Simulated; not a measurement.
Level of theory: DFT PBE, scalar-relativistic, plane waves, PAW. All cells share a 420 eV cutoff and Γ-centred k meshes spaced about 0.3 Å⁻¹ or finer (0.25 for metals, 2π included). Collinear spin in cells that started with moments and kept them past the coarse steps, no spin elsewhere.

All energies are static (0 K, no zero-point motion). All come from trial cells, and lower structures may exist.

Problem. These unrelaxed guesses for Ti₃Sb₂Se₃ are each relaxed within their symmetry. Order them by the energy at which they end, lowest first.
A.

```
Ti Sb Se
1.0
     3.70000    0.00000    0.00000
    -1.85000    3.20429    0.00000
     0.00000    0.00000   15.10000
Ti Sb Se
3 2 3
Cartesian
  1.8500 1.0681 1.5100
  0.0000 2.1362 13.5900
  0.0000 0.0000 7.5500
  0.0000 2.1362 2.8690
  1.8500 1.0681 12.2310
  0.0000 0.0000 0.0000
  -0.0001 2.1362 9.1053
  1.8501 1.0681 5.9947
```

B.

```
Ti Sb Se
1.0
     8.39000    0.00000    0.00000
    -4.19500    7.26595    0.00000
     0.00000    0.00000    5.87000
Ti Sb Se
6 4 6
Direct
  0.76000 0.76000 0.25000
  0.00000 0.24000 0.25000
  0.24000 0.00000 0.25000
  0.00000 0.76000 0.75000
  0.24000 0.24000 0.75000
  0.76000 0.00000 0.75000
  0.33333 0.66667 0.00000
  0.33333 0.66667 0.50000
  0.66667 0.33333 0.50000
  0.66667 0.33333 0.00000
  0.61000 0.00000 0.25000
  0.39000 0.39000 0.25000
  0.00000 0.61000 0.25000
  0.61000 0.61000 0.75000
  0.39000 0.00000 0.75000
  0.00000 0.39000 0.75000
```

C.

```
Ti Sb Se
1.0
     6.16284    0.00000    0.00000
    -3.08142    5.33717    0.00000
     0.00000    0.00000    4.92624
Ti Sb Se
3 2 3
Cartesian
  1.4791 4.4121 0.0000
  -1.4791 4.4121 0.0000
  0.0000 1.8502 0.0000
  0.0000 0.0000 2.4631
  3.0814 1.7791 0.0000
  -1.4827 2.7021 2.4631
  1.4827 2.7021 2.4631
  0.0000 5.2702 2.4631
```

Solution. A (ends in P-3m1, 0 meV/atom), C (ends in P-6m2, 147 meV/atom), B (ends in P6_3/mcm, 246 meV/atom).

Weakly bound directions are ill-defined at this level, which has no dispersion term (P-3m1), and this can change margins and order among such cells. Spin–orbit coupling, which can matter for Sb, is left out. Another magnetic order may lie lower. The P-3m1 cell has imaginary phonons, to 39i cm⁻¹ on its k mesh, which in a cell without a gap can be an artefact. Without a clear test, and held by symmetry: P-6m2 and P6_3/mcm. Some candidate types were left out of the draw beforehand, so a known form may be missing.

Run times: 6 of the runs behind this (PBE cell relaxation; inputs of 8 to 16 atoms) took 2.3 to 23 min of wall time each (median 5.5 min), on one thread of Intel Xeon at 2.7 GHz. Launch command: `dft run input.yaml --threads 1 --pin off --max-ram 2560MiB --backend cpu --events-out ev --progress --plain --runs-dir out`. The hosts were shared, and the program was a development build.
